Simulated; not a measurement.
## InSe, settings compared

Launch command:

```bash
dft run input.yaml --threads 1 --pin off --max-ram 2560MiB --backend cpu --events-out ev --progress --plain --runs-dir out
```

Input:

```yaml
crystal:
  lattice:
    - [-0.00683692, 3.08043395, 3.04541354]
    - [3.05583344, 0.00033921, 3.03823742]
    - [3.05509917, 3.07252356, 0.00107347]
  atoms:
    - { symbol: In, position: [0.983656, 0.012986, 0.983208] }
    - { symbol: Se, position: [0.495087, 0.523345, 0.485969] }
kpoints:
  mp_grid: { grid: [5, 5, 5], shift: [0.5, 0.0, 0.5] }
magnetization:
  spin_polarized: false
scf:
  occupations: { method: fermi_dirac }
hamiltonian:
  pseudopotentials: { kind: paw }
  xc: r2scan
basis:
  ecutwfc: 500
output:
  forces: true
  stress: true
  eigenvalues: true
```

Origin of the cell: a known structure type with other elements, at an estimated volume, so it need not be a known compound.

The smearing width isn't typed, so it takes its default of 0.1 eV.

Output of this run (shortened):

```
Pseudopotentials: kind: paw
Pseudopotential: In, paw, valence charge 13, recommended cutoff 500 eV (meta_gga), In.paw
Pseudopotential: Se, paw, valence charge 16, recommended cutoff 500 eV (meta_gga), Se.paw
Functional definition: r2SCAN
  exchange = r2scan_x(k0 = k0, k1 = k1, a1 = a1)
  correlation = r2scan_c
Crystal: 2 atoms, lattice volume = 57.237 Å³
Basis set: ecut = 500 eV, 1457 PW (Γ), exchange–correlation on 128×128×128 points (64 copies of the dense FFT grid, shifted against one another)
Bands: 19, of which v1, the nominal top of the filled ones, is band 15 counted from 1 (14 counted from 0)
Symmetry: 1 space group operations
Space group: P1 (ITA 1), of the structure as read, at distance tolerance 3.9e-5 Å
[… 7 lines left out …]
Initial density: superposition of atomic densities (neutral atoms: chi_scale 0, normalization atom), corrected by the library's trained network
Functional: x = r2scan, c = r2scan; τ floored in thin density (d = 2e-4 eV/Å³)
SCF iter   1: F=—  HF=-11090.934803 eV  Δρ=6.15e-3  dr2=1.88e-2  dr2_τ=1.47e-3
SCF iter   2: F=—  HF=-11090.936320 eV  Δρ=2.79e-3  dr2=4.70e-3  dr2_τ=1.68e-4
SCF iter   3: F=—  HF=-11090.936153 eV  Δρ=1.06e-3  dr2=9.72e-4  dr2_τ=8.64e-6
SCF iter   4: F=—  HF=-11090.936195 eV  Δρ=2.76e-4  dr2=3.04e-5  dr2_τ=2.67e-6
SCF iter   5: F=—  HF=-11090.936202 eV  Δρ=1.22e-4  dr2=5.85e-6  dr2_τ=1.47e-7
SCF iter   6: F=—  HF=-11090.936206 eV  Δρ=2.80e-5  dr2=2.82e-7  dr2_τ=1.05e-8
SCF iter   7: F=-11090.936206 eV  HF=-11090.936206 eV  Δρ=6.06e-6  dr2=3.12e-8  dr2_τ=8.09e-10
SCF 1 converged in 7 iterations: F = -11090.936206 eV  dr2 = 3.12e-8
SCF converged after 7 iterations
Free energy (F): -11090.936206 eV
Harris-Foulkes:  -11090.936206 eV  (|F-HF|=6.53e-9)
Internal energy: -11090.909009 eV  (E = F + TS)
E sigma→0 (E₀):  -11090.922608 eV
Entropy (-TS):   -0.027197 eV (-13.598 meV/atom)
Fermi energy:    7.662083 eV
--- Per-component energies (eV) ---
  E_band       = -464.511919
  E_kinetic    = 356.853164
  E_local      = -3683.125992  (includes V_loc(G=0)·N_el)
  E_nonlocal   = -227.456701
  E_hartree    = 1695.244199
  E_xc         = -298.013327
  E_vxc        = -210.463898  (∫ρ·V_xc dr)
  E_paw        = -6107.771359  (= ΣΔE_a)
  E_vpaw       = -103.285099  (= ΣTr[D̂ρ^β])
  E_aug_tail   = -0.000201  (compensation charges beyond the density's cutoff)
  E_vtau       = 12.473837  (kinetic-family band-sum trace: ∫τ·v_τ [+ j·A + Jᵃ·Aᵃ] dr)
  E_ewald      = -2825.839567
  E_core_change = -0.799224  (= ΣΔE_core)
  E_smearing   = -0.027197  (= −TS)
  Σ components = -11090.936206   (vs F -11090.936206, Δ=0.00e0)
--- Forces (eV/Å), atoms counted from 1 ---
  atom   1  In     0.006542     0.003905     0.022037
  atom   2  Se    -0.006541    -0.003902    -0.022035
  max |Σ_I F_I| component: 2.68e-6 eV/Å
--- Stress (GPa, compression-positive) ---
       -4.979758       0.061849       0.062701
        0.061849      -5.963272      -0.024948
        0.062701      -0.024948      -4.958818
  P = ⅓ Tr σ = -5.3006 GPa (-53.006 kbar)
```

The same input was run again with these changes:

1. `hamiltonian.pseudopotentials` { kind: paw } → { kind: paw, source: jth }
2. `scf.mixing.preconditioner` default → ldos; `scf.occupations.method` fermi_dirac → methfessel_paxton; `scf.occupations.width` default → 0.15
3. `scf.mixing.preconditioner` default → ldos; `scf.occupations.method` fermi_dirac → tetrahedron
4. `magnetization.spin_polarized` misspelt as Spin_polarized; `scf.max_iter` default → 60; typed moments: none

| run | end | SCF iterations | P (GPa) | max force component (eV/Å) | moment (μB) | ΔE(σ→0) (meV/atom) |
| --- | --- | --- | --- | --- | --- | --- |
| base | converged | 7 | -5.30 | 0.022 | – | 0 |
| 1 | converged | 8 | -5.33 | 0.021 | – | – |
| 2 | converged | 6 | -5.36 | 0.024 | – | -0.05 |
| 3 | input refused | 0 | – | – | – | – |
| 4 | input refused | 0 | – | – | – | – |

Energies are compared only where functional, datasets, charge and starting cell are the same.

Caveats of the base run: no moments, though an odd count or open d shells may carry them; the k mesh is coarse if the cell is a metal.

Run 1: the cutoff lies below the datasets' advice.

The base run ran for 7.7 s of wall time on 1 CPU thread(s) of a shared host, from the program's own first density.
